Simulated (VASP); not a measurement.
# LiCl: forms and broadenings of the independent-particle spectrum

LiCl, Fm-3m (no. 225), 2 atoms in the cell. PBE, independent-particle dielectric function; PAW potentials Cl, Li_sv (PBE set).

## Input

INCAR.step1:
```
EDIFF = 1E-8
ENCUT = 580
ISMEAR = 0
KPAR = 4
LASPH = True
LCHARG = False
LEPSILON = True
LWAVE = False
PREC = Accurate
SIGMA = 0.02
```

INCAR.step2, as INCAR.step1 but for:
```
- LEPSILON = True
- LWAVE = False
+ LWAVE = True
+ NBANDS = 37
```

INCAR.step3:
```
ALGO = None
CSHIFT = 0.1
EDIFF = 1E-7
ENCUT = 580
ISMEAR = 0
ISTART = 1
KPAR = 4
LASPH = True
LCHARG = False
LOPTICS = True
LWAVE = False
NBANDS = 37
NEDOS = 2000
NELM = 1
PREC = Accurate
SIGMA = 0.02
```

INCAR.step4, as INCAR.step3 but for:
```
+ LNABLA = True
```

INCAR.step5, as INCAR.step4 but for:
```
- LNABLA = True
+ IPEAD = 2
+ LPEAD = True
```

INCAR.step6, as INCAR.step5 but for:
```
- IPEAD = 2
+ IPEAD = 1
```

INCAR.step7 changes the same tag again: IPEAD = 4.

INCAR.step8, as INCAR.step7 but for:
```
- CSHIFT = 0.1
- IPEAD = 4
- LPEAD = True
+ CSHIFT = 0.03
```

INCAR.step9, as INCAR.step8 but for:
```
- CSHIFT = 0.03
+ CSHIFT = 0.5
```

INCAR.step10 changes the same tag again: CSHIFT = 0.05.

INCAR.step11, as INCAR.step10 but for:
```
- CSHIFT = 0.05
- ISMEAR = 0
+ CSHIFT = 0.1
+ ISMEAR = -5
```

INCAR.step12, as INCAR.step11 but for:
```
- ISMEAR = -5
- SIGMA = 0.02
+ ISMEAR = 0
+ SIGMA = 0.2
```

INCAR.step13, as INCAR.step12 but for:
```
- SIGMA = 0.2
+ OMEGAMAX = 12
+ SIGMA = 0.02
```

INCAR.step14, as INCAR.step13 but for:
```
- OMEGAMAX = 12
+ OMEGAMAX = 60
```

KPOINTS:
```
k-points
0
Gamma
  10 10 10
```

POSCAR:
```
LiCl
1.0
    0.0000000000      2.5647700000      2.5647700000
    2.5647700000      0.0000000000      2.5647700000
    2.5647700000      2.5647700000      0.0000000000
Cl Li
1 1
Direct
    0.5000000000      0.5000000000      0.5000000000
    0.0000000000      0.0000000000      0.0000000000
```

Commands (each step's output is kept before the next begins):
```
cat potpaw_PBE.64/Cl/POTCAR potpaw_PBE.64/Li_sv/POTCAR > POTCAR
cp INCAR.step1 INCAR
mpirun -np 4 vasp_std > vasp.out
rm WAVECAR CHG
cp INCAR.step2 INCAR
mpirun -np 4 vasp_std > vasp.out
cp INCAR.step3 INCAR
mpirun -np 4 vasp_std > vasp.out
cp INCAR.step4 INCAR
mpirun -np 4 vasp_std > vasp.out
cp INCAR.step5 INCAR
mpirun -np 4 vasp_std > vasp.out
cp INCAR.step6 INCAR
mpirun -np 4 vasp_std > vasp.out
cp INCAR.step7 INCAR
mpirun -np 4 vasp_std > vasp.out
cp INCAR.step8 INCAR
mpirun -np 4 vasp_std > vasp.out
cp INCAR.step9 INCAR
mpirun -np 4 vasp_std > vasp.out
cp INCAR.step10 INCAR
mpirun -np 4 vasp_std > vasp.out
cp INCAR.step11 INCAR
mpirun -np 4 vasp_std > vasp.out
cp INCAR.step12 INCAR
mpirun -np 4 vasp_std > vasp.out
cp INCAR.step13 INCAR
mpirun -np 4 vasp_std > vasp.out
cp INCAR.step14 INCAR
mpirun -np 4 vasp_std > vasp.out
```

## Result

- Direct gap on the mesh (eV): 6.34
- Gap on the mesh (eV): 6.34
- Bands: 37

One ground state, settings moved in the last step alone:

| Settings | ε at zero frequency | Mean energy of the absorption, weighted by Im ε (eV) | Time (s) |
|---|---|---|---|
| longitudinal form, CSHIFT 0.1 | 3.25 | 10.92 | 4 |
| transversal form (LNABLA) | 3.69 | 11.17 | 3 |
| finite differences (LPEAD), order 2 | 3.25 | 10.93 | 8 |
| finite differences (LPEAD), order 1 | 3.20 | 11.01 | 6 |
| finite differences (LPEAD), order 4 | 3.25 | 10.92 | 12 |
| CSHIFT 0.5 | 3.25 | 10.92 | 3 |
| tetrahedron method | 3.23 | 10.99 | 4 |
| SIGMA 0.2 | 3.25 | 10.92 | 4 |
| OMEGAMAX 12, which cuts the spectrum short | 2.80 | – | 3 |
| OMEGAMAX 60 | 3.25 | 10.92 | 3 |

The mean energy covers the spectrum up to 20 eV.

On the same mesh, density-functional perturbation theory with local fields gives ε = 2.97.

Limits: The 10×10×10 mesh is coarse for a spectrum: peaks stand apart that a denser mesh merges.

VASP 6.6.1 took 263 s on 4 cores (Intel Xeon Platinum 8175M @ 2.50GHz (Skylake/Cascade Lake)), a shared host.
